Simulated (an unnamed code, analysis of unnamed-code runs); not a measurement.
**U centre (hydride ion on a halide site) in KCl: local vibrational mode, r2SCAN**

Aim: the local vibrational mode of the U centre (hydride ion on a halide site) in KCl, to be set beside the measurement. Set-up: r2SCAN, 64-site cell, r2SCAN lattice, 500 eV, k: the single point 1/4 1/4 1/4. The model is a cell of 64 host atoms with 1 Cl taken out and 1 H put in. The frequencies come from force constants among the defect atom and its neighbours, with the masses of the isotopes named. A meta-GGA costs about twice a GGA and mends lattice constants and part of the gap.

Measured beforehand: Threefold local mode of H-: 502 cm⁻¹, by infrared absorption (4.2-77 K) (quoted in “Electronic Absorption and Internal and External Vibrational Data of Atomic and Molecular Ions Doped in Alkali Halide Crystals (NSRDS-NBS 52)”, 1974, S. C. Jain, A. V. R. Warrier, S. K. Agarwal, quoting earlier work (1969)). Threefold local mode of D-: 360 cm⁻¹ at 77 K, by infrared absorption (liquid air/nitrogen temperature) (quoted in “Electronic Absorption and Internal and External Vibrational Data of Atomic and Molecular Ions Doped in Alkali Halide Crystals (NSRDS-NBS 52)”, 1974, S. C. Jain, A. V. R. Warrier, S. K. Agarwal, quoting earlier work (1969)). The calculation is set beside it at the end.

Main program and level: unnamed code; plane-wave PAW DFT, r2SCAN; relaxation of all atoms of a defect supercell.

## Step 1: Set-up

The cell holds 64 atoms: 32 K, 31 Cl and 1 H. Its edges and angles: a = 12.586 Å, b = 12.586 Å, c = 12.586 Å, α = 90.0°, β = 90.0°, γ = 90.0°. It derives from KCl (space group Fm-3m). Nearest the centre at fractional (0.250, 0.500, 0.500): H31 at 0.00 Å, K28 at 3.15 Å, K27 at 3.15 Å, K25 at 3.15 Å, K12 at 3.15 Å, K19 at 3.15 Å, K57 at 3.15 Å, Cl32 at 4.45 Å.

The host's primitive cell comes from a first run (plane-wave PAW DFT, r2SCAN; relaxation of the host's cell and atoms): vectors of 4.450, 4.450 and 4.450 Å. That is 31.15 Å³ an atom. The supercell is built on it.

## Step 2: Relaxation, charge 0

Every later number rests on the structure around the defect, so the atoms are relaxed at the host's lattice first.

The input, relax/input.yaml:

```yaml
relax:
  f_tol: 0.01
  max_steps: 80
  escape_saddle: false
crystal:
  lattice:
    - [12.58588, 0.0, 0.0]
    - [0.0, 12.58588, 0.0]
    - [0.0, 0.0, 12.58588]
  atoms:
    - { symbol: K, position: [0.0, 0.0, 0.0] }
    - { symbol: K, position: [0.0, 0.25, 0.25] }
    - { symbol: K, position: [0.25, 0.0, 0.25] }
    - { symbol: K, position: [0.25, 0.25, 0.0] }
    - { symbol: Cl, position: [0.0, 0.0, 0.25] }
    - { symbol: Cl, position: [0.0, 0.25, 0.0] }
    - { symbol: Cl, position: [0.25, 0.0, 0.0] }
    - { symbol: Cl, position: [0.25, 0.25, 0.25] }
    - { symbol: K, position: [0.0, 0.0, 0.5] }
    - { symbol: K, position: [0.0, 0.25, 0.75] }
    - { symbol: K, position: [0.25, 0.0, 0.75] }
    - { symbol: K, position: [0.25, 0.25, 0.5] }
    - { symbol: Cl, position: [0.0, 0.0, 0.75] }
    - { symbol: Cl, position: [0.0, 0.25, 0.5] }
    - { symbol: Cl, position: [0.25, 0.0, 0.5] }
    - { symbol: Cl, position: [0.25, 0.25, 0.75] }
    - { symbol: K, position: [0.0, 0.5, 0.0] }
    - { symbol: K, position: [0.0, 0.75, 0.25] }
    - { symbol: K, position: [0.25, 0.5, 0.25] }
    - { symbol: K, position: [0.25, 0.75, 0.0] }
    - { symbol: Cl, position: [0.0, 0.5, 0.25] }
    - { symbol: Cl, position: [0.0, 0.75, 0.0] }
    - { symbol: Cl, position: [0.25, 0.5, 0.0] }
    - { symbol: Cl, position: [0.25, 0.75, 0.25] }
    - { symbol: K, position: [0.0, 0.5, 0.5] }
    - { symbol: K, position: [0.0, 0.75, 0.75] }
    - { symbol: K, position: [0.25, 0.5, 0.75] }
    - { symbol: K, position: [0.25, 0.75, 0.5] }
    - { symbol: Cl, position: [0.0, 0.5, 0.75] }
    - { symbol: Cl, position: [0.0, 0.75, 0.5] }
    - { symbol: H, position: [0.25, 0.5, 0.5] }
    - { symbol: Cl, position: [0.25, 0.75, 0.75] }
    - { symbol: K, position: [0.5, 0.0, 0.0] }
    - { symbol: K, position: [0.5, 0.25, 0.25] }
    - { symbol: K, position: [0.75, 0.0, 0.25] }
    - { symbol: K, position: [0.75, 0.25, 0.0] }
    - { symbol: Cl, position: [0.5, 0.0, 0.25] }
    - { symbol: Cl, position: [0.5, 0.25, 0.0] }
    - { symbol: Cl, position: [0.75, 0.0, 0.0] }
    - { symbol: Cl, position: [0.75, 0.25, 0.25] }
    - { symbol: K, position: [0.5, 0.0, 0.5] }
    - { symbol: K, position: [0.5, 0.25, 0.75] }
    - { symbol: K, position: [0.75, 0.0, 0.75] }
    - { symbol: K, position: [0.75, 0.25, 0.5] }
    - { symbol: Cl, position: [0.5, 0.0, 0.75] }
    - { symbol: Cl, position: [0.5, 0.25, 0.5] }
    - { symbol: Cl, position: [0.75, 0.0, 0.5] }
    - { symbol: Cl, position: [0.75, 0.25, 0.75] }
    - { symbol: K, position: [0.5, 0.5, 0.0] }
    - { symbol: K, position: [0.5, 0.75, 0.25] }
    - { symbol: K, position: [0.75, 0.5, 0.25] }
    - { symbol: K, position: [0.75, 0.75, 0.0] }
    - { symbol: Cl, position: [0.5, 0.5, 0.25] }
    - { symbol: Cl, position: [0.5, 0.75, 0.0] }
    - { symbol: Cl, position: [0.75, 0.5, 0.0] }
    - { symbol: Cl, position: [0.75, 0.75, 0.25] }
    - { symbol: K, position: [0.5, 0.5, 0.5] }
    - { symbol: K, position: [0.5, 0.75, 0.75] }
    - { symbol: K, position: [0.75, 0.5, 0.75] }
    - { symbol: K, position: [0.75, 0.75, 0.5] }
    - { symbol: Cl, position: [0.5, 0.5, 0.75] }
    - { symbol: Cl, position: [0.5, 0.75, 0.5] }
    - { symbol: Cl, position: [0.75, 0.5, 0.5] }
    - { symbol: Cl, position: [0.75, 0.75, 0.75] }
basis:
  ecutwfc: 500
  xc_grid: 2
hamiltonian:
  xc: r2scan
kpoints:
  mp_grid: { grid: [1, 1, 1], shift: [0.25, 0.25, 0.25] }
scf:
  occupations: { method: fermi_dirac, width: 0.01 }
  max_iter: 120
output:
  forces: true
checkpoint:
  write: "../relax.run"
  compress: false
  write_wavefunctions: true
  write_every: 100000
```

Started as:

```console
> dft run input.yaml --threads 4 --pin off --max-ram 7536MiB --backend cpu --events-out ev --progress --plain --runs-dir out
```

Numbers of over 12 decimals in the logs are rounded to 6 here.

The program printed:

```text
[... repeated set-up lines and file paths are left out, and long positions are rounded to six places ...]
Engine: dft, aarch64-unknown-linux-gnu
Pseudopotentials: kind: paw
Pseudopotential: K, paw, valence charge 9, recommended cutoff 500 eV (meta_gga), K.paw
Pseudopotential: Cl, paw, valence charge 7, recommended cutoff 500 eV (meta_gga), Cl.paw
Pseudopotential: H, paw, valence charge 1, recommended cutoff 500 eV (meta_gga), H.paw
Functional definition: r2SCAN
  parameter k0 = 0.174
  parameter k1 = 0.065
  parameter a1 = 4.9479
  exchange = r2scan_x(k0 = k0, k1 = k1, a1 = a1)
  correlation = r2scan_c
Crystal: 64 atoms, lattice volume = 1993.658 Å³
Basis set: ecut = 500 eV, 50685 PW (Γ), exchange–correlation on 192×192×192 points (8 copies of the dense FFT grid, shifted against one another)
Bands: 317, of which v1, the nominal top of the filled ones, is band 253 counted from 1 (252 counted from 0)
Symmetry: 12 space group operations
k-points: 1
Non-local potential: K, projectors of the file, l = 0: 3, l = 1: 2, l = 2: 2
Non-local potential: Cl, projectors of the file, l = 0: 2, l = 1: 2, l = 2: 2
Non-local potential: H, projectors of the file, l = 0: 2, l = 1: 1
PAW form: soft (Blöchl's): semilocal exchange-correlation on the pseudo side does not see the compensation charge
PAW frozen core: K, regenerated for the run's functional (the file was generated under x = pbe(κ = 0.804, μ = 0.219515), c = pbe(β = 0.066725))
PAW frozen core: Cl, regenerated for the run's functional (the file was generated under x = pbe(κ = 0.804, μ = 0.219515), c = pbe(β = 0.066725))
PAW one-centre angular grid: K, 302 points (default); XC on 160 Gauss nodes
PAW one-centre angular grid: Cl, 302 points (default); XC on 160 Gauss nodes
PAW one-centre angular grid: H, 302 points (default); XC on 160 Gauss nodes
Initial density: superposition of atomic densities (neutral atoms: chi_scale 0, normalization atom), corrected by the library's trained network
Initial wavefunctions: pseudopotential atomic-orbital guess
Functional: x = r2scan, c = r2scan; τ floored in thin density (d = 2e-4 eV/Å³)
SCF iter   1: F=—  HF=-83102.943108 eV  |F-HF|=—  |Δ(HF+E_count)|=         —  Δρ=3.98e-3  dr2=2.38e-1  dr2_τ=4.48e-2  ethr=1.77e-3  ⟨swp⟩=6.0  Hψ=1210  notcnv=0  defer=49
preconditioner: auto → Resta (q_TF=auto, 2.171 Å⁻¹)  ε∞=2.4  [insulator: Δε(μ)=4.554 eV  Ē_g=15.031 eV  σ=0.010 eV  W_gap=1.00  n_scr=340 (ndim 8)  ℏωp=17.5 eV  f_vac=0.091  D(μ)=0.00/eV (n_scr^D=0)  ε∞_Penn≈2.4]
SCF iter   2: F=—  HF=-83103.495768 eV  |F-HF|=—  |Δ(HF+E_count)|=   5.53e-1  Δρ=1.86e-3  dr2=4.57e-2  dr2_τ=1.81e-3  ethr=4.71e-5  ⟨swp⟩=3.0  Hψ=594  notcnv=0  defer=60
SCF iter   3: F=—  HF=-83103.490399 eV  |F-HF|=—  |Δ(HF+E_count)|=   5.37e-3  Δρ=4.25e-4  dr2=3.32e-3  dr2_τ=2.85e-4  ethr=9.03e-6  ⟨swp⟩=4.0  Hψ=457  notcnv=0  defer=60
SCF iter   4: F=—  HF=-83103.491158 eV  |F-HF|=—  |Δ(HF+E_count)|=   7.59e-4  Δρ=7.62e-5  dr2=1.80e-4  dr2_τ=2.65e-5  ethr=6.57e-7  ⟨swp⟩=2.0  Hψ=547  notcnv=0  defer=60
SCF iter   5: F=—  HF=-83103.493039 eV  |F-HF|=—  |Δ(HF+E_count)|=   1.88e-3  Δρ=1.84e-5  dr2=7.16e-6  dr2_τ=6.30e-7  ethr=3.56e-8  ⟨swp⟩=2.0  Hψ=447  notcnv=0  defer=60
SCF iter   6: F=-83103.493048 eV  HF=-83103.493048 eV  |F-HF|=3.68e-8  |Δ(HF+E_count)|=   9.20e-6  Δρ=3.64e-6  dr2=5.15e-7  dr2_τ=3.40e-8  ethr=4.94e-10  ⟨swp⟩=4.0  Hψ=828  notcnv=0
SCF 1 converged in 6 iterations: F = -83103.493048 eV  dr2 = 5.15e-7
  greatest PAW one-centre occupation: 0.989 electrons in one spin orbital (limit 2), on the K atom at site 57 (counted from 0), in its partial waves of l = 0
relax step   1: F+E_penalty+E_count = -83103.49304837 eV  Δ(F+E_penalty+E_count) = +0.000e0 eV  max|allowed force component| = 1.660e-1 eV/Å  Δτ_max = 0.0000 Å  (6 SCF iters, dr2 threshold 2.50e-6 eV, accepted)
[... the SCF cycles and remarks between the steps are left out from here to the last step ...]
relax step   2: F+E_penalty+E_count = -83103.53408232 eV  Δ(F+E_penalty+E_count) = -4.103e-2 eV  max|allowed force component| = 2.051e-2 eV/Å  Δτ_max = 0.0737 Å  (6 SCF iters, dr2 threshold 1.72e-6 eV, accepted)
SCF iter   1: F=—  HF=-83103.499493 eV  |F-HF|=—  |Δ(HF+E_count)|=         —  Δρ=4.82e-4  dr2=6.08e-3  dr2_τ=1.42e-1  ethr=2.60e-5  ⟨swp⟩=6.0  Hψ=993  notcnv=0  defer=60
SCF iter   2: F=—  HF=-83103.536790 eV  |F-HF|=—  |Δ(HF+E_count)|=   3.73e-2  Δρ=2.43e-4  dr2=1.49e-3  dr2_τ=9.01e-5  ethr=1.20e-6  ⟨swp⟩=3.0  Hψ=624  notcnv=0  defer=60
SCF iter   3: F=—  HF=-83103.536288 eV  |F-HF|=—  |Δ(HF+E_count)|=   5.02e-4  Δρ=9.39e-5  dr2=1.28e-4  dr2_τ=2.80e-5  ethr=2.94e-7  ⟨swp⟩=2.0  Hψ=453  notcnv=0  defer=60
SCF iter   4: F=—  HF=-83103.536312 eV  |F-HF|=—  |Δ(HF+E_count)|=   2.49e-5  Δρ=3.05e-5  dr2=1.27e-5  dr2_τ=1.02e-6  ethr=2.54e-8  ⟨swp⟩=2.0  Hψ=510  notcnv=0  defer=60
SCF iter   5: F=—  HF=-83103.538056 eV  |F-HF|=—  |Δ(HF+E_count)|=   1.74e-3  Δρ=3.95e-6  dr2=4.68e-7  dr2_τ=3.61e-8  ethr=2.51e-9  ⟨swp⟩=2.0  Hψ=510  notcnv=0  defer=60
SCF iter   6: F=-83103.538056 eV  HF=-83103.538056 eV  |F-HF|=1.34e-8  |Δ(HF+E_count)|=   7.25e-8  Δρ=1.28e-6  dr2=3.47e-8  dr2_τ=2.34e-9  ethr=1.98e-11  ⟨swp⟩=4.0  Hψ=863  notcnv=0
SCF 3 converged in 6 iterations: F = -83103.538056 eV  dr2 = 3.47e-8
relax step   3: F+E_penalty+E_count = -83103.53805624 eV  Δ(F+E_penalty+E_count) = -3.974e-3 eV  max|allowed force component| = 4.494e-3 eV/Å  Δτ_max = 0.0178 Å  (6 SCF iters, accepted)
NSCF: frozen V_eff on 1 k-points
the search or the solves at the SCF's close may have found levels that the self-consistency loop had missed (the run counts none). By its estimate they hold under 1e-12 electrons; where the run keeps them, the occupations were computed again with them
the band table was solved once a step of the walk had ended and its energy, with any forces and stress, was formed, with the checks that follow a solve (1399 applications of the Hamiltonian). They found nothing against the state; [...]
iter 1 solved again at ethr=6.88e-12 eV; its pass at ethr=3.10e-3 eV (dr2=3.48e-8 eV) is discarded
SCF iter   1: F=—  HF=-83103.538056 eV  |F-HF|=—  |Δ(HF+E_count)|=         —  Δρ=1.28e-6  dr2=3.47e-8  dr2_τ=2.35e-9  ethr=6.88e-12  ⟨swp⟩=1.0  Hψ=881  notcnv=0
SCF iter   2: F=-83103.538056 eV  HF=-83103.538056 eV  |F-HF|=7.25e-9  |Δ(HF+E_count)|=   1.05e-8  Δρ=7.51e-7  dr2=1.29e-8  dr2_τ=6.13e-10  ethr=6.86e-12  ⟨swp⟩=3.0  Hψ=575  notcnv=0
SCF 4 converged in 2 iterations: F = -83103.538056 eV  dr2 = 1.29e-8
NSCF: frozen V_eff on 1 k-points
the band table was solved once a step of the walk had ended and its energy, with any forces and stress, was formed, with the checks that follow a solve (1018 applications of the Hamiltonian). They found nothing against the state; [...]
SCF converged after 2 iterations
Free energy (F): -83103.538056 eV
Harris-Foulkes:  -83103.538056 eV  (|F-HF|=7.25e-9)
Internal energy: -83103.538056 eV  (E = F + TS)
E sigma→0 (E₀):  -83103.538056 eV
Fermi energy:    4.401614 eV
--- Per-component energies (eV) ---
  E_band       = -4586.089618
  E_kinetic    = 13150.207588
  E_local      = -26708.228203  (includes V_loc(G=0)·N_el)
  E_nonlocal   = 1278.364050
  E_hartree    = 8979.690222
  E_xc         = -7546.966202
  E_vxc        = -10189.058139  (∫ρ·V_xc dr)
  E_paw        = -45875.987268  (= ΣΔE_a)
  E_vpaw       = -660.693265  (= ΣTr[D̂ρ^β])
  E_aug_tail   = 0.000700  (compensation charges beyond the density's cutoff)
  E_vtau       = 583.936618  (kinetic-family band-sum trace: ∫τ·v_τ [+ j·A + Jᵃ·Aᵃ] dr)
  E_ewald      = -26370.112409
  E_core_change = -10.506533  (= ΣΔE_core)
  E_smearing   = -0.000000  (= −TS)
  E_closure    = -0.000000  (closes the sum)
  Σ components = -83103.538056   (vs F -83103.538056, Δ=0.00e0)
--- Forces (eV/Å), atoms counted from 1 ---
  atom   1  K      0.00449406    -0.00000603    -0.00000603
  atom   2  K     -0.00180508    -0.00180508    -0.00180508
  [... 5 atoms left out ...]
  atom   8  Cl    -0.00000500     0.00267754     0.00267754
  [... 3 atoms left out ...]
  atom  12  K      0.00000571     0.00006684     0.00000571
  [... 1 atom left out ...]
  atom  14  Cl     0.00267754     0.00267754    -0.00000500
  [... 4 atoms left out ...]
  atom  19  K      0.00000571     0.00000571     0.00006684
  [... 1 atom left out ...]
  atom  21  Cl     0.00267754    -0.00000500     0.00267754
  [... 3 atoms left out ...]
  atom  25  K      0.00006684     0.00000571     0.00000571
  [... 1 atom left out ...]
  atom  27  K     -0.00000571    -0.00000571    -0.00006684
  atom  28  K     -0.00000571    -0.00006684    -0.00000571
  [... 2 atoms left out ...]
  atom  31  H     -0.00000000     0.00000000    -0.00000000
  [... 25 atoms left out ...]
  atom  57  K     -0.00006684    -0.00000571    -0.00000571
  [... 7 atoms left out ...]
  max |Σ_I F_I| component: 3.23e-18 eV/Å
--- Band table (eV) ---
  k-point 0: bands = ["-27.9143", "-27.9099", "-27.9099", "-27.9099", [... 309 left out ...] "9.4967", "9.5161", "9.5161", "9.6055"]
--- Relaxed structure (3 steps of the walk, 3 accepted, 0 SCFs on fresh bases) ---
  F+E_penalty+E_count = -83103.53805624 eV   max|allowed force component| = 4.494e-3 eV/Å
  atoms:
    - { symbol: K, position: [-5.297459954493378e-5, -9.338103023303598e-7, -9.338103023304012e-7] }
    - { symbol: K, position: [-0.000152, 0.249848, 0.249848] }
    [... 5 atoms left out ...]
    - { symbol: Cl, position: [0.249996, 0.250685, 0.250685] }
    [... 3 atoms left out ...]
    - { symbol: K, position: [0.249994, 0.257268, 0.499994] }
    [... 1 atom left out ...]
    - { symbol: Cl, position: [0.000685, 0.250685, 0.499996] }
    [... 4 atoms left out ...]
    - { symbol: K, position: [0.249994, 0.499994, 0.257268] }
    [... 1 atom left out ...]
    - { symbol: Cl, position: [0.000685, 0.499996, 0.250685] }
    [... 3 atoms left out ...]
    - { symbol: K, position: [0.007268, 0.499994, 0.499994] }
    [... 1 atom left out ...]
    - { symbol: K, position: [0.250006, 0.500006, 0.742732] }
    - { symbol: K, position: [0.250006, 0.742732, 0.500006] }
    [... 2 atoms left out ...]
    - { symbol: H, position: [0.250000, 0.500000, 0.500000] }
    [... 25 atoms left out ...]
    - { symbol: K, position: [0.492732, 0.500006, 0.500006] }
    [... 7 atoms left out ...]
```

Wall time 4.4 min (4 threads of Arm Neoverse N1, shared host); peak memory 4.7 GiB; 12 min of CPU time.

[end of part 1 of 2]

[Logs are printed without paths, hosts, clocks, repeated set-up lines and the standing remarks that a program may print on its own settings, such as how far it seeks lower states.]

[Hosts, paths, dates, database ids (printed as entryN), source tags and the programs' standing remarks are cut or masked in the printed files.]

[For some hosts the program warned that the k-mesh of the response run may be too coarse for force constants and the static dielectric constant; such warnings are not shown here.]
